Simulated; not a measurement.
The elements of this relaxed trial crystal are hidden behind letters.

```
lattice vectors (Å)
  -1.8933    1.8933    6.1467
   1.8933   -1.8933    6.1467
   1.8933    1.8933   -6.1467
fractional positions
X 0.8566 0.8566 0.0000
X 0.1434 0.1434 0.0000
Z 0.5000 0.5000 0.0000
Q 0.4578 0.9578 0.5000
Q 0.0422 0.5422 0.5000
Q 0.7500 0.2500 0.5000
```

These are results of an electronic-structure code, DFT PBE, scalar-relativistic, plane waves, PAW, not measurements. Settings of the last relaxation (6-atom cell): 420 eV, 10×10×10 k points, Gaussian smearing of 0.02 eV, no spin polarisation.

- Space group: I-4m2 (No. 119)
- Conventional cell: a = 3.787 Å, c = 12.293 Å
- Volume per atom: 14.69 Å³
- Density: 4.65 g/cm³
- Energy over the elements: −1.274 eV/atom
- Gap on the 10×10×10 mesh of the 6-atom cell: 1.06 eV

Energies are uncorrected and count from the elements' standard states at the same level.

**Question.** X is a d-block element of period 5, Z is a p-block element of period 3 and Q is a p-block element of period 2. Which elements are they?

**Answer.** X = Y, Z = Al, Q = N, so the formula is Y2AlN3. Density times volume gives a mean mass of 4.65 × 14.69/1.6605 = 41.1 u per atom, and this set has 41.1 u. Around Y lie 4 N at 2.27–2.30 Å, 2 N at 2.97 Å and 4 Al at 3.21 Å; around Al lie 4 N at 1.96 Å and 8 Y at 3.21 Å; N on a site of symmetry 2mm has 2 Al at 1.96 Å and 2 Y at 2.27 Å; 1 more site not described. Other sets within the hints have nearly the same mass, so mass alone doesn't settle it; this one was computed.

Kohn–Sham gaps at this level usually fall short of measured ones. Symmetry constrained the relaxation, so the result can be a saddle point. Another cell of Y2AlN3 relaxed alike, in P-3m1, lies 58 meV/atom lower, so this cell isn't the stable form at this level.

Wall time of the runs with 6 atoms in the input, where recorded: PBE single point, 8.7 s; PBE cell relaxation (3 runs), 96 s to 3 min each. They ran on one thread of Intel Xeon at 2.5 GHz (Skylake/Cascade Lake). Launch command: `dft run input.yaml --threads 1 --pin off --max-ram 2560MiB --backend cpu --events-out ev --progress --plain --runs-dir out`. The times give a sense of scale, and aren't a controlled comparison. The hosts were shared, and the program was a development build.
